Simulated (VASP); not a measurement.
# InAs: relaxed cell and band gap, by functional

InAs, F-43m (no. 216), 2 atoms in the cell.

| Functional | Volume (Å³/atom) | Change from the starting volume (fraction) | Gap, path and mesh (eV) | Time (s) |
|---|---|---|---|---|
| XC = PBE_X PBE_C, XC_C = 1 0 | 35.39 | 0.287 | 0.00 | 143 |
| XC = PBE_X PBE_C, XC_C = 1 0.5 | 32.22 | 0.172 | 0.00 | 136 |
| XC = PBE_X PBE_C, XC_C = 1 1 | 29.66 | 0.079 | 0.00 | 110 |
| XC = PBE_X PBE_C, XC_C = 1 1.5 | 27.57 | 0.003 | 0.00 | 110 |

Limits: A zero gap at this level doesn't show that the crystal is a metal.

## Input of the first row

INCAR.step1:
```
SYSTEM = InAs
PREC = Accurate
ENCUT = 600
EDIFF = 1E-7
ISMEAR = 0
SIGMA = 0.02
LREAL = .False.
LASPH = .True.
GGA_COMPAT = .False.
ALGO = Normal
NELM = 150
ISIF = 3
LWAVE = .False.
LCHARG = .False.
XC = PBE_X PBE_C
XC_C = 1 0
IBRION = 2
EDIFFG = -0.005
NSW = 60
```

INCAR.step2, as INCAR.step1 but for:
```
- NSW = 60
+ NSW = 40
```

INCAR.step3, as INCAR.step2 but for:
```
- ISIF = 3
- IBRION = 2
- EDIFFG = -0.005
- NSW = 40
+ ISIF = 2
+ NBANDS = 16
```

KPOINTS:
```
k-points
0
Gamma
  6 6 6
```

KPOINTS_OPT:
```
path GXWKGLUWLK,UX
8
line-mode
reciprocal
 0.0000000000  0.0000000000  0.0000000000  G
 0.5000000000  0.0000000000  0.5000000000  X

 0.5000000000  0.0000000000  0.5000000000  X
 0.5000000000  0.2500000000  0.7500000000  W

 0.5000000000  0.2500000000  0.7500000000  W
 0.3750000000  0.3750000000  0.7500000000  K

 0.3750000000  0.3750000000  0.7500000000  K
 0.0000000000  0.0000000000  0.0000000000  G

 0.0000000000  0.0000000000  0.0000000000  G
 0.5000000000  0.5000000000  0.5000000000  L

 0.5000000000  0.5000000000  0.5000000000  L
 0.6250000000  0.2500000000  0.6250000000  U

 0.6250000000  0.2500000000  0.6250000000  U
 0.5000000000  0.2500000000  0.7500000000  W

 0.5000000000  0.2500000000  0.7500000000  W
 0.5000000000  0.5000000000  0.5000000000  L

 0.5000000000  0.5000000000  0.5000000000  L
 0.3750000000  0.3750000000  0.7500000000  K

 0.6250000000  0.2500000000  0.6250000000  U
 0.5000000000  0.0000000000  0.5000000000  X
```

POSCAR.step1:
```
InAs
1.0
    0.0000000000      3.0180000000      3.0180000000
    3.0180000000      0.0000000000      3.0180000000
    3.0180000000      3.0180000000      0.0000000000
In As
1 1
Direct
    0.0000000000      0.0000000000      0.0000000000
    0.7500000000      0.7500000000      0.7500000000
```

Commands (each step's output is kept before the next begins):
```
cat potpaw_PBE.64/In_d/POTCAR potpaw_PBE.64/As/POTCAR > POTCAR
cp INCAR.step1 INCAR
cp POSCAR.step1 POSCAR
mpirun -np 1 vasp_std > vasp.out
cp CONTCAR POSCAR
rm WAVECAR CHG
cp INCAR.step2 INCAR
mpirun -np 1 vasp_std > vasp.out
cp CONTCAR POSCAR
rm WAVECAR CHG
cp INCAR.step3 INCAR
mpirun -np 1 vasp_std > vasp.out
```

Changes of the last row against the first:
```
(all steps)
- XC_C = 1 0
+ XC_C = 1 1.5
```

VASP 6.6.1 took 143 s on 1 core (Intel Xeon Platinum 8488C (Sapphire Rapids)), a shared host.
